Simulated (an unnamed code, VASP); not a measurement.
**MgSe: VASP beside the unnamed code**

```
Mg Se
1.0
     0.00000    2.73627    2.73627
     2.69824    0.00000    2.73627
     2.69824    2.73627    0.00000
Mg Se
1 1
Direct
  0.00000 0.00000 0.00000
  0.50000 0.50000 0.50000
```

Change from the starting cell: uniaxial_x strain -1.4%.

Alike in both runs: task single point; functional r2SCAN; k mesh 8 × 8 × 8; no spin polarisation.

|  | VASP | unnamed code |
| --- | --- | --- |
| version | VASP 6.6.1 | unnamed code |
| potentials or method | VASP PAW PBE potentials, release 64 (Mg, Se) | plane waves, PAW |
| plane-wave cutoff (eV) | 520 | 500 |
| occupations | gaussian, width 0.01 eV | fixed |
| valence electrons in the cell | 8 | 26 |

|  | VASP | unnamed code | unnamed code less VASP |
| --- | --- | --- | --- |
| gap on the k mesh at the Fermi level (eV) | 2.39 | 2.43 | +0.041 |
| pressure (GPa) | 0.6 | 1.0 | +0.36 |
| largest component of the traceless stress (GPa) | 0.89 | 0.90 | +0.013 |

The two sets of potentials don't hold the same shells in valence.

Caveats: the PAW data sets were made with another functional, which shifts forces and pressure a little (VASP). A k mesh can miss the band edges.
